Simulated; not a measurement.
Method: DFT PBE, scalar-relativistic, plane waves, PAW. Cutoff 420 eV, Γ-centred meshes of about 0.25 Å⁻¹ or finer for metals and 0.3 Å⁻¹ for insulators (2π included), Gaussian smearing. No spin polarisation.

These are static total energies at zero pressure.

Two forms of Mg2O were relaxed alike.

A. Space group P-4m2 (No. 115), tetragonal, a = 3.194 Å, c = 4.839 Å. Mg is surrounded by 2 O at 2.01 Å; O has 4 Mg at 2.01 Å.

B. Space group R-3m (No. 166), trigonal, a = 3.076 Å, c = 15.097 Å. Mg is surrounded by 3 O at 2.17 Å and 12 Mg at 3.06–3.10 Å; O is surrounded by 6 Mg at 2.17 Å.

Question: Which would you expect to be lower, and how large is the difference?

Answer: B is lower, by 65 meV/atom. A has space group P-4m2 (No. 115), 16.5 Å³/atom and no gap on its mesh; B has the anti-cadmium chloride type, space group R-3m (No. 166), 13.7 Å³/atom and no gap. Counting O atoms around Mg (those within 1.25 times the shortest such distance or 1.15 times the sum of covalent radii), A has Mg 2 and B has Mg 3. The denser one is the lower, and pressure would at first widen the difference. Both come from trial cells of a structure search, whose lowest cell (P-3m1, 13.8 Å³/atom) lies 87 meV/atom below the lower of the two.

Trial moments fell under 0.15 μB along the way in P-4m2 and R-3m; another start might hold them. Cells relaxed within their symmetry can be saddle points. Some candidate types were left out of the draw beforehand, so a known form may be missing.

Wall-clock times, where recorded: PBE single point (4 runs, 3 atoms), 11 to 21 s each; PBE cell relaxation (3 runs, 3 to 6 atoms), 59 s to 2.3 min each. They ran on one thread of Intel Xeon at 2.5 GHz (Skylake/Cascade Lake). Launch command: `dft run input.yaml --threads 1 --pin off --max-ram 2560MiB --backend cpu --events-out ev --progress --plain --runs-dir out`. Each time covers all that its run computed. The hosts were shared, and the program was a development build.
